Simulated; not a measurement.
The calculation used DFT PBE, scalar-relativistic, plane waves, PAW. Settings: cutoff 420 eV, Γ-centred meshes spaced at most about 0.3 Å⁻¹, and about 0.25 Å⁻¹ or finer for metals (2π included), Gaussian smearing. No spin polarisation.

All energies are static (0 K, no zero-point motion).

Question: Which of these relaxed structures of LiZr₄N₃ is the lowest in energy?
A.

Space group P-3m1 (No. 164). a = 3.223 Å, b = 3.223 Å, c = 13.292 Å, α = 90.00°, β = 90.00°, γ = 120.00°
| atom | site | symmetry | x | y | z |
| --- | --- | --- | --- | --- | --- |
| Li | 1a | -3m. | 0.0000 | 0.0000 | 0.0000 |
| Zr | 2d | 3m. | 0.3333 | 0.6667 | 0.8007 |
| Zr | 2d | 3m. | 0.3333 | 0.6667 | 0.3945 |
| N | 1b | -3m. | 0.0000 | 0.0000 | 0.5000 |
| N | 2c | 3m. | 0.0000 | 0.0000 | 0.2903 |

B.

Space group R-3m:H (No. 166). a = 3.250 Å, b = 3.250 Å, c = 38.990 Å, α = 90.00°, β = 90.00°, γ = 120.00°
```tsv
atom	site	symmetry	x	y	z
Li	3a	-3m	0.0000	0.0000	0.0000
Zr	6c	3m	0.6667	0.3333	0.7329
Zr	6c	3m	0.3333	0.6667	0.7983
N	6c	3m	0.0000	0.0000	0.7654
N	3b	-3m	0.6667	0.3333	0.8333
```

Answer: B. The other, A, lies 56 meV/atom higher. Counting N atoms around Li and Zr (those within 1.25 times the shortest such distance or 1.15 times the sum of covalent radii; the shortest distance is added where it is long for a bond; a slash parts the counts of unlike sites): B has Li 6 from 4.3 Å, Zr 3/6; A has Li 2 from 3.9 Å, Zr 3/6. Both come from invented guesses.

Cells relaxed within their symmetry can be saddle points. Some types were kept out of the candidates beforehand, so the set may lack a known form.
